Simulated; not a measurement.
Ca3PbO built on the antiperovskite prototype was relaxed with 4 functionals, cell and atoms free, the symmetry of the start kept (meshes: PBE 6×6×6, r2SCAN 6×6×6, PBEsol 6×6×6, LDA 6×6×6). Values at 0 K without nuclear motion; spin polarisation is off, and the phase may be a hypothetical one.

The LDA result:
```yaml
crystal:
  lattice:
    - [4.72741, 0.00000, 0.00000]
    - [0.00000, 4.72741, 0.00000]
    - [0.00000, 0.00000, 4.72741]
  atoms:
    - { symbol: Pb, position: [0.00000, 0.00000, 0.00000] }
    - { symbol: O, position: [0.50000, 0.50000, 0.50000] }
    - { symbol: Ca, position: [0.50000, 0.50000, 0.00000] }
    - { symbol: Ca, position: [0.50000, 0.00000, 0.50000] }
    - { symbol: Ca, position: [0.00000, 0.50000, 0.50000] }
```

It is cubic, Pm-3m (No. 221); a = 4.727 Å in the conventional setting, 21.13 Å³ an atom. Pb is surrounded by 12 Ca at 3.34 Å; O is surrounded by 6 Ca at 2.36 Å; Ca is surrounded by 2 O at 2.36 Å and 4 Pb at 3.34 Å.

**Question.** Order the functionals by the relaxed volume, smallest first.
A. PBEsol
B. LDA
C. r2SCAN
D. PBE

**Answer.** B (21.13 Å³/atom), A (22.12 Å³/atom), C (22.64 Å³/atom), D (23.12 Å³/atom).

**Question.** What lattice does PBE give?

**Answer.** a = 4.871 Å; the volume differs by +9.4 % from LDA's. Around Pb lie 12 Ca at 3.44 Å; around O lie 6 Ca at 2.44 Å; around Ca lie 2 O at 2.44 Å and 4 Pb at 3.44 Å.

**Question.** How does the cell change with PBEsol?

**Answer.** a = 4.800 Å; the volume differs by +4.7 % from LDA's. Pb is surrounded by 12 Ca at 3.39 Å; O is surrounded by 6 Ca at 2.40 Å; Ca is surrounded by 2 O at 2.40 Å and 4 Pb at 3.39 Å.

**Question.** Held at the r2SCAN cell, what mean stress do LDA and PBE find, and does its sign point to their own minimum?

**Answer.** Yes. LDA -3.81 GPa, and its relaxed volume is -6.7 % from r2SCAN's; PBE +1.19 GPa, and its relaxed volume is +2.1 % from r2SCAN's. Compression counts positive, so a positive stress asks for a larger cell.

Wall-clock times with 5 atoms in the input: LDA single point, 1.3 s; PBE band structure, 2.1 s; PBEsol relaxation, 4.4 s; LDA relaxation, 6.2 s; PBE relaxation, 7 s; r2SCAN relaxation, 8.6 s. They ran on 4 threads of Intel Xeon Platinum 8375C (Ice Lake). Launch command: `dft run input.yaml --threads 4 --pin off --max-ram 7372MiB --backend cpu --events-out ev --progress --plain --runs-dir out`. This isn't a like-for-like benchmark. The hosts were shared with other jobs. The program was a development build.
